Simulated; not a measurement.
An input:

```yaml
crystal:
  lattice:
    - [4.4361728639, 0.0, 0.0]
    - [-2.2180864319, 3.8418383957, 0.0]
    - [0.0, 0.0, 2.3721741271]
  atoms:
    - { symbol: V, position: [1.0, 1.0, 0.0] }
    - { symbol: V, position: [0.3333333333, 0.6666666667, 0.5] }
    - { symbol: V, position: [0.6666666667, 0.3333333333, 0.5] }
hamiltonian:
  xc: r2scan
  pseudopotentials:
    kind: paw
    paw:
      V: "pseudopotentials/V.paw"
basis:
  ecutwfc: 500
  fft_grid_basis: typed
kpoints:
  mp_grid: { grid: [11, 11, 17], shift: [0, 0, 0] }
magnetization:
  spin_polarized: false
scf:
  occupations: { method: fermi_dirac, width: 0.1 }
```

and its output:

```
Engine: dft, x86_64-unknown-linux-gnu
Pseudopotentials: kind: paw
Pseudopotential: V, paw, valence charge 13, recommended cutoff 500 eV (meta_gga) 
Functional definition: r2SCAN
  parameter k0 = 0.174
  parameter k1 = 0.065
  parameter a1 = 4.9479
  exchange = r2scan_x(k0 = k0, k1 = k1, a1 = a1)
  correlation = r2scan_c
Crystal: 3 atoms, lattice volume = 40.429 Å³
Basis set: ecut = 500 eV, 1035 PW (Γ), exchange–correlation on 144×144×72 points (64 copies of the dense FFT grid, shifted against one another)
Bands: 24, of which v1, the nominal top of the filled ones, is band 20 counted from 1 (19 counted from 0)
Symmetry: 24 space group operations
Space group: P6/mmm (ITA 191), of the structure as read, at distance tolerance 3.4e-5 Å
k-points: 144 of 2057
Non-local potential: V, projectors of the file, l = 0: 3, l = 1: 2, l = 2: 3, l = 3: 1
PAW form: soft (Blöchl's): semilocal exchange-correlation on the pseudo side does not see the compensation charge
PAW frozen core: V, regenerated for the run's functional (the file was generated under x = pbe(κ = 0.804, μ = 0.2195149727645171), c = pbe(β = 0.06672455060314922))
PAW one-centre angular grid: V, 590 points (default); XC on 160 Gauss nodes
Initial density: superposition of atomic densities (neutral atoms: chi_scale 0, normalization atom), corrected by the library's trained network
Initial wavefunctions: pseudopotential atomic-orbital guess
Functional: x = r2scan, c = r2scan; τ floored in thin density (d = 2e-4 eV/Å³)
SCF iter   1: F=—  HF=-8750.814059 eV  |F-HF|=—  |Δ(HF+E_count)|=         —  Δρ=1.87e-2  dr2=1.07e-1  dr2_τ=6.95e-2  ethr=1.77e-3  ⟨swp⟩=3.5  Hψ=11303  notcnv=0
SCF iter   2: F=—  HF=-8750.910608 eV  |F-HF|=—  |Δ(HF+E_count)|=   9.65e-2  Δρ=1.01e-2  dr2=5.24e-2  dr2_τ=2.36e-3  ethr=2.75e-4  ⟨swp⟩=2.0  Hψ=7424  notcnv=0
SCF iter   3: F=—  HF=-8750.975730 eV  |F-HF|=—  |Δ(HF+E_count)|=   6.51e-2  Δρ=3.73e-2  dr2=1.02e0  dr2_τ=2.22e-2  ethr=1.34e-4  ⟨swp⟩=2.9  Hψ=6214  notcnv=0  recentre
SCF iter   4: F=—  HF=-8750.910941 eV  |F-HF|=—  |Δ(HF+E_count)|=   6.48e-2  Δρ=4.15e-3  dr2=4.10e-3  dr2_τ=4.17e-4  ethr=1.34e-4  ⟨swp⟩=2.3  Hψ=5814  notcnv=0
SCF iter   5: F=—  HF=-8750.913814 eV  |F-HF|=—  |Δ(HF+E_count)|=   2.87e-3  Δρ=8.88e-4  dr2=4.34e-4  dr2_τ=1.54e-5  ethr=1.05e-5  ⟨swp⟩=2.0  Hψ=5679  notcnv=0
SCF iter   6: F=—  HF=-8750.913836 eV  |F-HF|=—  |Δ(HF+E_count)|=   2.19e-5  Δρ=1.99e-4  dr2=2.47e-5  dr2_τ=1.22e-6  ethr=1.11e-6  ⟨swp⟩=2.0  Hψ=3968  notcnv=0
SCF iter   7: F=—  HF=-8750.913831 eV  |F-HF|=—  |Δ(HF+E_count)|=   5.06e-6  Δρ=7.79e-5  dr2=3.92e-6  dr2_τ=7.51e-8  ethr=6.32e-8  ⟨swp⟩=1.3  Hψ=3499  notcnv=0
SCF iter   8: F=-8750.913831 eV  HF=-8750.913831 eV  |F-HF|=5.13e-8  |Δ(HF+E_count)|=   1.73e-7  Δρ=1.23e-5  dr2=7.94e-8  dr2_τ=1.71e-9  ethr=2.56e-10  ⟨swp⟩=1.5  Hψ=7979  notcnv=0
SCF 1 converged in 8 iterations: F = -8750.913831 eV  dr2 = 7.94e-8
SCF converged after 8 iterations
Free energy (F): -8750.913831 eV
Harris-Foulkes:  -8750.913831 eV  (|F-HF|=5.13e-8)
Internal energy: -8750.801692 eV  (E = F + TS)
E sigma→0 (E₀):  -8750.857761 eV
Entropy (-TS):   -0.112139 eV (-37.380 meV/atom)
Fermi energy:    16.687507 eV
--- Per-component energies (eV) ---
  E_band       = -480.671924
  E_kinetic    = 1010.066839
  E_local      = -2706.374561  (includes V_loc(G=0)·N_el)
  E_nonlocal   = -136.074989
  E_hartree    = 1241.486458
  E_xc         = -380.137351
  E_vxc        = -553.359844  (∫ρ·V_xc dr)
  E_paw        = -3364.469782  (= ΣΔE_a)
  E_vpaw       = -614.927805  (= ΣTr[D̂ρ^β])
  E_aug_tail   = 0.000520  (compensation charges beyond the density's cutoff)
  E_vtau       = 37.018989  (kinetic-family band-sum trace: ∫τ·v_τ [+ j·A + Jᵃ·Aᵃ] dr)
  E_ewald      = -4414.501483
  E_core_change = -0.797343  (= ΣΔE_core)
  E_smearing   = -0.112139  (= −TS)
  E_closure    = 0.000000  (closes the sum)
  Σ components = -8750.913831   (vs F -8750.913831, Δ=0.00e0)
```

Command:

```sh
dft run input.yaml --threads 1 --pin off --max-ram 3584MiB --backend cpu --events-out ev --progress --plain --runs-dir out
```

On 1 thread of Intel(R) Xeon(R) Platinum 8259CL CPU @ 2.50GHz (Skylake/Cascade Lake) (shared host) this took about 26 s of wall time and 26 s of CPU time.
